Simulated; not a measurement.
Theory: DFT PBE, scalar-relativistic, plane waves, PAW, and for the lanthanide a 4f-in-core norm-conserving potential. Settings: cutoff 660 eV, Γ-centred meshes spaced at most about 0.3 Å⁻¹, and about 0.25 Å⁻¹ or finer for metals (2π included), Gaussian smearing. No spin polarisation.

Formation energies are uncorrected and refer to the elements' standard structures at the same level.

These are static total energies at zero pressure. The comparison covers the computed candidates alone. The reference form of As is held partly by dispersion forces, which this level lacks.

A search for NdAs gave 7 distinct relaxed structures, 1 of them from databases. Coordination counts As atoms around Nd (those within 1.25 times the shortest such distance or 1.15 times the sum of covalent radii, 1.27 where that leaves under three).

Task: Which structure of NdAs came out lowest?

Result: The one with the rock salt type, space group Fm-3m (No. 225), reached from: a cell as deposited in COD. It has a = 6.028 Å, 27.4 Å³/atom, no gap on the mesh. Around Nd lie 6 As at 3.01 Å; around As lie 6 Nd at 3.01 Å. Its energy over the elements is −1.53 eV/atom. It is a structure that the Crystallography Open Database (COD) lists.

```
Nd As
1.0
     0.00000    3.01414    3.01414
     3.01414    0.00000    3.01414
     3.01414    3.01414    0.00000
Nd As
1 1
Direct
  0.50000 0.50000 0.50000
  0.00000 0.00000 0.00000
```

Task: How much higher is the F-43m structure with 37.2 Å³/atom and coordination Nd 4 (reached from: BeS type (F-43m))?

Result: 0.52 eV/atom. It has the zinc blende type. Its gap on the mesh is 1.37 eV.

Task: How much higher is the Pm-3m structure with 24.9 Å³/atom and coordination Nd 8 (reached from: TbCd type (Pm-3m))?

Result: 0.45 eV/atom. It has the caesium chloride type. It has no gap on its mesh.

Some types were kept out of the candidates beforehand, so the set may lack a known form.

The lanthanide is trivalent by construction, without f bands, f moments or other valences. The reference runs of the other elements, and any phases without the lanthanide, used 420 eV, which shifts energies against them by under 10 meV/atom. The lanthanide's reference is the lowest of its hcp, dhcp and fcc cells.
